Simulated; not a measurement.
# CCl: the cell at several levels of theory

An exercise on one series of results from a longer session: the logs are not shown, and one member is left open.

Program: an electronic-structure code. PAW datasets, plane waves, zero pressure. The structure was generated, not taken from experiment, and needn't be the ground state; spin polarisation is off.

## The structure to begin with

In-plane lattice: a = 2.482 Å, b = 2.482 Å, γ = 120.0°; thickness between the outer nuclei 3.96 Å. Around C lie 3 C at 1.52 Å and 1 Cl at 1.73 Å; around Cl lie 1 C at 1.73 Å.

The structure in full:

```
CELL_PARAMETERS angstrom
2.48216 0.00000 0.00000
-1.24108 2.14961 0.00000
0.00000 0.00000 20.00000
ATOMIC_POSITIONS crystal
C 0.33333 0.66667 0.51267
C 0.66667 0.33333 0.48733
Cl 0.33333 0.66667 0.59892
Cl 0.66667 0.33333 0.40108
```
Periodic in the plane only; c spans the vacuum.

The first run:

The input, input.yaml:

```yaml
crystal:
  lattice:
    - [2.48216, 0.0, 0.0]
    - [-1.24108, 2.1496136163, 0.0]
    - [0.0, 0.0, 20.0]
  atoms:
    - { symbol: C, position: [0.3333333333, 0.6666666667, 0.5126666667] }
    - { symbol: C, position: [0.6666666667, 0.3333333333, 0.4873333333] }
    - { symbol: Cl, position: [0.3333333333, 0.6666666667, 0.5989216667] }
    - { symbol: Cl, position: [0.6666666667, 0.3333333333, 0.4010783333] }
  periodic: [true, true, false]
kpoints:
  mp_grid: { grid: [12, 12, 1] }
hamiltonian:
  xc: pbe
scf:
  occupations: { method: fermi_dirac, width: 0.02 }
relax:
  f_tol: 0.005
  cell: {}
```

Run with:

```bash
> dft run input.yaml --threads 4 --pin off --max-ram 5529MiB --backend cpu --events-out ev --progress --plain --runs-dir out
```

Among the steps run: Relaxation with PBE; Relaxation with r2SCAN; Relaxing with PBEsol; Relaxation with LDA; Relaxation with HSE06.

One table of the session follows, with a row left open; its other results are not shown here.

It belongs to the step «The cells side by side». 

```
 level  a (Å)  area (Å²/atom)
   PBE  2.912           1.836
r2SCAN  2.905           1.827
PBEsol      ?               ?
   LDA  2.843           1.750
 HSE06  2.881           1.797
```

Q: Estimate the row for PBEsol from the others.

**Answer.** a (Å): 2.871; area (Å²/atom): 1.785. In the column «a (Å)» it lies between LDA (2.843) and HSE06 (2.881).

What this shows: From the start to the first minimum the area moved by +37.7 %. LDA gives the smallest cell and PBE the largest; they differ by 4.9 % in area, a mean of 2.4 % in length. The meshes differ: PBE 12×12×1, r2SCAN 12×12×1, PBEsol 12×12×1, LDA 12×12×1, HSE06 6×6×1.

Limits of these values: Warnings in the runs' records: slab cell height set.

Wall-clock times with 4 atoms in the input: PBEsol relaxation, 5.5 s; LDA relaxation, 8.8 s; PBE relaxation, 11 s; r2SCAN relaxation, 19 s; HSE06 relaxation, 2.2 min. They ran on 4 threads of Arm Neoverse V1. This isn't a like-for-like benchmark. The hosts were shared, so the times are rough. The program was a development build.
